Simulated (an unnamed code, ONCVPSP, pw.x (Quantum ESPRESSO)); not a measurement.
## From atom to crystal: ONCV potential for Mo (Z = 42)

Mo (Z = 42), optimised norm-conserving Vanderbilt (ONCV), made with ONCVPSP 4.0.1.1 (patched build) (PBE, scalar-relativistic). Core [Ar] 3d10, reference 4s2 4p6 4d5 5s0.5 (charge +0.5). Waves: 4s+5s: rc 2.05 bohr, ncon 4, nbas 7, qcut 6.5 1/bohr, 2 projectors; 4p: rc 1.65 bohr, ncon 3, nbas 7, qcut 9.9 1/bohr, 2 projectors, debl 0.4 Ha; 4d: rc 2.25 bohr, ncon 4, nbas 9, qcut 8.2 1/bohr, 3 projectors, debl 2.2 Ha; f scattering state at 0.05 Ha: rc 1.75 bohr, ncon 4, nbas 7, qcut 6.5 1/bohr, 2 projectors, debl 2.8 Ha. Local part: polynomial inside 0.80 bohr (lpopt 5, dvloc0 -1 Ha). Core correction: Teter function fitted to the true core (icmod 2), fcfact 0.7.

In the p channel the program set the typed energies aside and used -1.533, 0.250 Ha.

Crystal test: fcc Mo in pw.x 7.5, no spin, 14³ k-points, Fermi–Dirac smearing 0.01 Ry, cutoffs 80/320 Ry. The reference is all-electron LAPW (unnamed code) with the same functional, mesh and smearing; V0 and B0 come from Birch–Murnaghan fits to the pressures at five volumes. Errors are pseudo minus all-electron; Δ is the rms difference of the E(V) curves that follow from these fits, minima aligned, over ±6 % about the mean V0. Mesh and smearing are coarse, so the numbers serve the comparison and aren't converged zero-temperature values; the lattice is a test structure that the element need not adopt.

All-electron: a0 = 4.005 Å (V0 = 16.06 Å³/atom), B0 = 235.3 GPa.

How far does the potential miss the all-electron equation of state?

converged, but broken (pressure over 100 GPa off). The pressure does not cross zero within the volumes sampled, so no fit is given. The pseudo pressure rises with volume over the whole range, a mechanical instability. Note: ghosts flagged at negative energy: s at -121.8 eV; GHOST(+) flagged for f at 117.6 eV, p at 232.0 eV. A true bound ghost makes a file unfit for plane-wave use. A pressure error of this size marks a broken potential; the numbers have no physical meaning.

| V (Å³/atom) | P all-electron (GPa) | P pseudo (GPa) |
| --- | --- | --- |
| 15.226 | 13.93 | -1069.91 |
| 15.626 | 6.76 | -1047.55 |
| 16.027 | 0.44 | -1024.56 |
| 16.428 | -5.13 | -1003.34 |
| 16.828 | -10.04 | -983.45 |

At the middle volume, how do free energy and pressure move when the wave cutoff is lowered (ecutrho kept at four times it)?

```
cutoff (Ry)  shift of F (meV/atom)  shift of P (GPa)
         36               +92206.1           +989.60
         48               +91075.4          +1007.91
         64               +44707.4           -489.41
```

Input at the middle volume:

```
&control
  calculation='scf', prefix='x', pseudo_dir='./', outdir='./tmp', tstress=.true., disk_io='none'
/
&system
  ibrav=0, nat=1, ntyp=1, ecutwfc=80, ecutrho=320, nbnd=15,
  occupations='smearing', smearing='fd', degauss=0.01
/
&electrons
  conv_thr=1e-09, mixing_beta=0.4, electron_maxstep=70
/
ATOMIC_SPECIES
Mo 1.0 Mo.UPF
CELL_PARAMETERS angstrom
  0.00000000 2.00112437 2.00112437
  2.00112437 0.00000000 2.00112437
  2.00112437 2.00112437 0.00000000
ATOMIC_POSITIONS crystal
Mo 0.0000 0.0000 0.0000
K_POINTS automatic
14 14 14 0 0 0
```

```bash
pw.x < Mo.scf.in > Mo.scf.out
```

Lines of the output:

```
Message from routine setup:
     using ibrav=0 with symmetry is DISCOURAGED, use correct ibrav instead
     lattice parameter (alat)  =       5.3480  a.u.
     unit-cell volume          =     108.1556 (a.u.)^3
     number of electrons       =        14.00
     number of Kohn-Sham states=           15
     kinetic-energy cutoff     =      80.0000  Ry
     charge density cutoff     =     320.0000  Ry
     scf convergence threshold =      1.0E-09
     Exchange-correlation= PBE
     number of k points=   104  Fermi-Dirac smearing, width (Ry)=  0.0100
     iteration #  1     ecut=    80.00 Ry     beta= 0.40
     total energy              =    -169.68145053 Ry
     estimated scf accuracy    <       2.85819270 Ry
     iteration #  2     ecut=    80.00 Ry     beta= 0.40
     negative rho (up, down):  1.949E-01 0.000E+00
     total energy              =    -177.53274508 Ry
     estimated scf accuracy    <       3.25756845 Ry
     iteration #  3     ecut=    80.00 Ry     beta= 0.40
     total energy              =    -168.59338741 Ry
     estimated scf accuracy    <      10.54737456 Ry
     iteration #  4     ecut=    80.00 Ry     beta= 0.40
     total energy              =    -166.58601038 Ry
     estimated scf accuracy    <      11.79389094 Ry
     iteration #  5     ecut=    80.00 Ry     beta= 0.40
     total energy              =    -170.82546138 Ry
     estimated scf accuracy    <       0.78281975 Ry
     iteration #  6     ecut=    80.00 Ry     beta= 0.40
     total energy              =    -170.28333652 Ry
     estimated scf accuracy    <       1.00469530 Ry
     iteration #  7     ecut=    80.00 Ry     beta= 0.40
     total energy              =    -170.33942824 Ry
     estimated scf accuracy    <       0.18991069 Ry
     iteration #  8     ecut=    80.00 Ry     beta= 0.40
     total energy              =    -170.33397546 Ry
     estimated scf accuracy    <       0.18564942 Ry
     [... 7 iterations left out ...]
     iteration # 16     ecut=    80.00 Ry     beta= 0.40
     total energy              =    -170.25229284 Ry
     estimated scf accuracy    <       0.00005612 Ry
     iteration # 17     ecut=    80.00 Ry     beta= 0.40
     total energy              =    -170.25230461 Ry
     estimated scf accuracy    <       0.00000151 Ry
     iteration # 18     ecut=    80.00 Ry     beta= 0.40
     total energy              =    -170.25231109 Ry
     estimated scf accuracy    <       0.00001516 Ry
     iteration # 19     ecut=    80.00 Ry     beta= 0.40
     total energy              =    -170.25230095 Ry
     estimated scf accuracy    <       0.00001853 Ry
     iteration # 20     ecut=    80.00 Ry     beta= 0.40
     total energy              =    -170.25230436 Ry
     estimated scf accuracy    <       0.00000032 Ry
     iteration # 21     ecut=    80.00 Ry     beta= 0.40
     total energy              =    -170.25230415 Ry
     estimated scf accuracy    <       0.00000054 Ry
     iteration # 22     ecut=    80.00 Ry     beta= 0.40
     total energy              =    -170.25230424 Ry
     estimated scf accuracy    <          6.3E-09 Ry
     iteration # 23     ecut=    80.00 Ry     beta= 0.40
     the Fermi energy is    20.6173 ev
!    total energy              =    -170.25230425 Ry
     estimated scf accuracy    <          7.3E-11 Ry
     smearing contrib. (-TS)   =      -0.00431644 Ry
     The total energy is F=E-TS. E is the sum of the following terms:
     one-electron contribution =     -30.59938636 Ry
     hartree contribution      =      28.04017017 Ry
     xc contribution           =     -48.87154716 Ry
     ewald contribution        =    -118.81722445 Ry
     convergence has been achieved in  23 iterations
          total   stress  (Ry/bohr**3)                   (kbar)     P=   -10245.56
     Message from routine punch:
     Nothing written, as per user request (disk_io='none')
```

The run at the middle volume (104 k-points, 23 iterations) took about 89 s on one core of a shared host (Neoverse-N1, 64 threads, 124 GiB, load 54).
